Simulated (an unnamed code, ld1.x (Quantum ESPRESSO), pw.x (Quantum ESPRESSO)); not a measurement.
# Equation-of-state test of one TM potential (Pa (Z = 91))

| Quantity | Value |
| --- | --- |
| Element | Pa |
| Generator | ld1.x (Quantum ESPRESSO) 7.5 |
| Type | norm-conserving Troullier–Martins (Kleinman–Bylander form) |
| Functional | PBE |
| Relativity | scalar-relativistic |
| Frozen core | [Rn] |
| Valence charge | 5 |
| Reference configuration | 5f2 6d1 7s2 7p0 |
| Partial waves | 7s (bound): rc 2.60 bohr; 6d (bound): rc 2.50 bohr; 5f (bound): rc 1.95 bohr; 7p (bound, empty): rc 4.20 bohr |
| Local potential | the p channel |
| Core correction | a·sin(br)/r model core, default radius (core density twice the valence density) |

Atomic tests: cutoffs needed: 70 Ry and 80 Ry (the cutoffs (Ry, on a coarse ladder) from which the occupation-weighted sum of valence levels, in a spherical-Bessel basis at the reference potential, stays within 10 and 1 mRy of its value at 400 Ry); ghost test: no extra level below or beside the all-electron valence levels (s, d, f, p tested) (spherical-Bessel basis up to 400 Ry, 20 bohr box); configuration tests: 2 of 7 tests not solved or not reliable.

Crystal test: bcc Pa in pw.x 7.5, no spin, 13³ k-points, Fermi–Dirac smearing 0.01 Ry, cutoffs 100/400 Ry. The lattice is a test structure that the element need not adopt, and mesh and smearing are coarse.

pw.x input:

```
&control
  calculation='scf', prefix='x', pseudo_dir='./', outdir='./tmp', tstress=.true., disk_io='none'
/
&system
  ibrav=0, nat=1, ntyp=1, ecutwfc=100, ecutrho=400, nbnd=9,
  occupations='smearing', smearing='fd', degauss=0.01
/
&electrons
  conv_thr=1e-09, mixing_beta=0.4, electron_maxstep=70
/
ATOMIC_SPECIES
Pa 1.0 Pa.UPF
CELL_PARAMETERS angstrom
  -1.84708575 1.84708575 1.84708575
  1.84708575 -1.84708575 1.84708575
  1.84708575 1.84708575 -1.84708575
ATOMIC_POSITIONS crystal
Pa 0.0000 0.0000 0.0000
K_POINTS automatic
13 13 13 0 0 0
```

```bash
pw.x < Pa.scf.in > Pa.scf.out
```

Q: How does the run end?

A: It converges; the pressure is 35.95 GPa against -0.78 GPa from all-electron LAPW. The largest radius (4.20 bohr) exceeds half the bond length (3.02 bohr), so the spheres overlap, which is one possible source of error among others. This is a poor potential for the solid. Atomic configuration tests: 2 of 7 tests not solved or not reliable. The logarithmic derivative shows an extra or strongly shifted pseudo pole above the reference energy (s near 1.32 Ry). The log shows:

```
     scf convergence threshold =      1.0E-09
     Exchange-correlation= PBE
     number of k points=    84  Fermi-Dirac smearing, width (Ry)=  0.0100
     iteration #  1     ecut=   100.00 Ry     beta= 0.40
     total energy              =     -12.68810893 Ry
     estimated scf accuracy    <       0.27561310 Ry
     iteration #  2     ecut=   100.00 Ry     beta= 0.40
     total energy              =     -12.71305053 Ry
     estimated scf accuracy    <       0.01235336 Ry
     iteration #  3     ecut=   100.00 Ry     beta= 0.40
     total energy              =     -12.72241362 Ry
     estimated scf accuracy    <       0.00467063 Ry
     iteration #  4     ecut=   100.00 Ry     beta= 0.40
     total energy              =     -12.72250390 Ry
     estimated scf accuracy    <       0.00757229 Ry
     [... 5 iterations left out ...]
     iteration # 10     ecut=   100.00 Ry     beta= 0.40
     total energy              =     -12.72463935 Ry
     estimated scf accuracy    <       0.00000045 Ry
     iteration # 11     ecut=   100.00 Ry     beta= 0.40
     total energy              =     -12.72463966 Ry
     estimated scf accuracy    <       0.00000003 Ry
     iteration # 12     ecut=   100.00 Ry     beta= 0.40
     total energy              =     -12.72463964 Ry
     estimated scf accuracy    <       0.00000004 Ry
     iteration # 13     ecut=   100.00 Ry     beta= 0.40
     the Fermi energy is    11.3091 ev
!    total energy              =     -12.72463965 Ry
     estimated scf accuracy    <          3.0E-10 Ry
     smearing contrib. (-TS)   =      -0.01254813 Ry
     The total energy is F=E-TS. E is the sum of the following terms:
     one-electron contribution =       7.83640743 Ry
     hartree contribution      =       0.17893331 Ry
     xc contribution           =      -7.69474410 Ry
     ewald contribution        =     -13.03268816 Ry
     convergence has been achieved in  13 iterations
          total   stress  (Ry/bohr**3)                   (kbar)     P=      359.51
     Message from routine punch:
     Nothing written, as per user request (disk_io='none')
```

Cost: one of the runs behind this took 5.7 s on one thread of AMD EPYC 7R43. The machine was shared, so the time is rough.
